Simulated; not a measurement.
## Calculated Fe-57 Mössbauer parameters for FeBiO3 under strain

Cell: a structure deposited in the COD, relaxed with PBE at fixed cell and then changed (z stretched by 3 %, ions relaxed).

```yaml
crystal:
  lattice:
    - [2.78986, 1.61073, 4.76275]
    - [-2.78986, 1.61073, 4.76275]
    - [0.00000, -3.22146, 4.76275]
  atoms:
    - { symbol: Fe, position: [0.78358, 0.78358, 0.78358] }
    - { symbol: Fe, position: [0.28358, 0.28358, 0.28358] }
    - { symbol: Bi, position: [0.99902, 0.99902, 0.99902] }
    - { symbol: Bi, position: [0.49902, 0.49902, 0.49902] }
    - { symbol: O, position: [0.06035, 0.47402, 0.60713] }
    - { symbol: O, position: [0.47402, 0.60713, 0.06035] }
    - { symbol: O, position: [0.60713, 0.06035, 0.47402] }
    - { symbol: O, position: [0.10713, 0.97402, 0.56035] }
    - { symbol: O, position: [0.56035, 0.10713, 0.97402] }
    - { symbol: O, position: [0.97402, 0.56035, 0.10713] }
```

Atom numbers follow the list; atoms alike are taken as one site, whose name carries the number of the first.

Method: Kohn–Sham DFT, PBE, plane waves and PAW, scalar-relativistic, collinear spin, 420 eV cutoff, Γ-centred 8×8×8 k-points, Fermi–Dirac smearing 0.05 eV. Start moments as typed (μB): 5 on each Fe, none on the rest. The program fits them to the shells of the files, so those used differ somewhat.

Isomer shifts (against α-Fe) follow from the electron density at the nucleus, δ = α(ρ − ρ₀), with α = -0.366 mm s⁻¹ a₀³ and ρ₀ = 14904.00 a₀⁻³ from a line fitted to 10 measured compounds at this level of theory (rms miss 0.11 mm/s). ΔE_Q = ½eQV_zz(1 + η²/3)^½ with Q = 0.160 b for the 14.4 keV state. B_c is the Fermi-contact field along the atom's own moment; orbital and dipolar fields are not included.

(1) Where do the absorption lines lie when the magnetic splitting is averaged out (above the ordering temperature, with the gradients of this state)?

(2) And the six lines of Fe from the contact field alone, leaving the quadrupole term aside?

## Answers

(1) Fe (2 atoms a cell): δ = 0.59, |ΔE_Q| = 0.15 mm/s, a doublet at 0.52 and 0.67 mm/s.

(2) With |B_c| = 19.1 T and nuclear moments 0.090604 and -0.15532 μN the lines lie at -2.48, -1.19, 0.11, 1.08, 2.37, 3.66 mm/s, in the ratio 3:2:1:1:2:3 for a powder.

Runs of this kind can end above the lowest electronic state. With no gap above 0.1 eV, as in a metal, the gradients converge slowly in k; expect changes of a tenth or more on a denser mesh. Semilocal functionals can leave a metal where correlation in the d or f shell opens a gap in the real compound, and that would change the values at and beside Fe. With these PAW files V_zz is typically within 2 to 3 % of all-electron values, but misses above 10 % occur on Fe. Measured BiFeO3 orders antiferromagnetically, but in this run all moments are parallel, as the start or the cell imposes: fields and spin densities carried over to other atoms belong to this order alone, and gaps, moments and gradients can differ too. Semilocal functionals underestimate the core's spin polarisation, so contact fields of ionic iron come out too small in magnitude. On Fe B_c is a small difference of large parts, and can be wrong severalfold and even in sign.

Run time: the run behind this (10 atoms in its input) needed 3.8 min of wall time on 4 threads of Intel Xeon Platinum 8488C (Sapphire Rapids), with a peak memory of 1.3 GiB. Command: `dft run input.yaml --threads 4 --pin off --max-ram 8192MiB --backend cpu --events-out ev --progress --plain --runs-dir out`. The host was shared, and the program was a development build.
